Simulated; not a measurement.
Computed with DFT PBE, scalar-relativistic, plane waves, PAW. Settings: cutoff 420 eV, Γ-centred meshes spaced at most about 0.3 Å⁻¹, and about 0.25 Å⁻¹ or finer for metals (2π included), Gaussian smearing. No spin polarisation.

Temperature and zero-point effects are left out.

Two relaxed structures of Li2ZrO2:

A.

```
CELL_PARAMETERS angstrom
3.07283 0.00000 0.00000
-1.53641 2.66115 0.00000
0.00000 0.00000 5.93199
ATOMIC_POSITIONS crystal
Li 0.66667 0.33333 0.37298
Li 0.33333 0.66667 0.62702
Zr 0.00000 0.00000 0.00000
O 0.33333 0.66667 0.26835
O 0.66667 0.33333 0.73165
```

B.

```
CELL_PARAMETERS angstrom
3.28537 0.00000 0.00000
-1.64268 2.84521 0.00000
0.00000 0.00000 18.37781
ATOMIC_POSITIONS crystal
Li 0.00000 0.00000 0.61788
Li 0.00000 0.00000 0.38212
Li 0.00000 0.00000 0.11788
Li 0.00000 0.00000 0.88212
Zr 0.66667 0.33333 0.75000
Zr 0.33333 0.66667 0.25000
O 0.66667 0.33333 0.85842
O 0.33333 0.66667 0.14158
O 0.33333 0.66667 0.35842
O 0.66667 0.33333 0.64158
```

**Question.** Which form is favoured at zero pressure, and by what margin per atom?

**Answer.** A is lower, by 163 meV/atom. A has space group P-3m1 (No. 164), 9.7 Å³/atom and no gap on its mesh; B has space group P6_3/mmc (No. 194), 17.2 Å³/atom and no gap. Counting O atoms around Li and Zr (those within 1.25 times the shortest such distance or 1.15 times the sum of covalent radii, 1.27 where that leaves under three; a plus sign parts nearer from farther groups), A has Li 3+1, Zr 6 and B has Li 3, Zr 2. In A, around Li lie 3 O at 1.88 Å, 1 O at 2.13 Å, 3 Li at 2.33 Å and 3 Zr at 2.84 Å; Zr is surrounded by 6 O at 2.38 Å, 6 Li at 2.84 Å and 6 Zr at 3.07 Å; O is surrounded by 3 Li at 1.88 Å, 1 Li at 2.13 Å and 3 Zr at 2.38 Å. In B, Li is surrounded by 3 O at 1.95 Å and 3 Zr at 3.08 Å; Zr is surrounded by 2 O at 1.99 Å and 6 Li at 3.08 Å; around O lie 3 Li at 1.95 Å and 1 Zr at 1.99 Å. Both come from invented guesses.

Weakly bound directions are ill-defined at this level, which has no dispersion term (P6_3/mmc), and this can change margins and order among such cells. Cells relaxed within their symmetry can be saddle points.
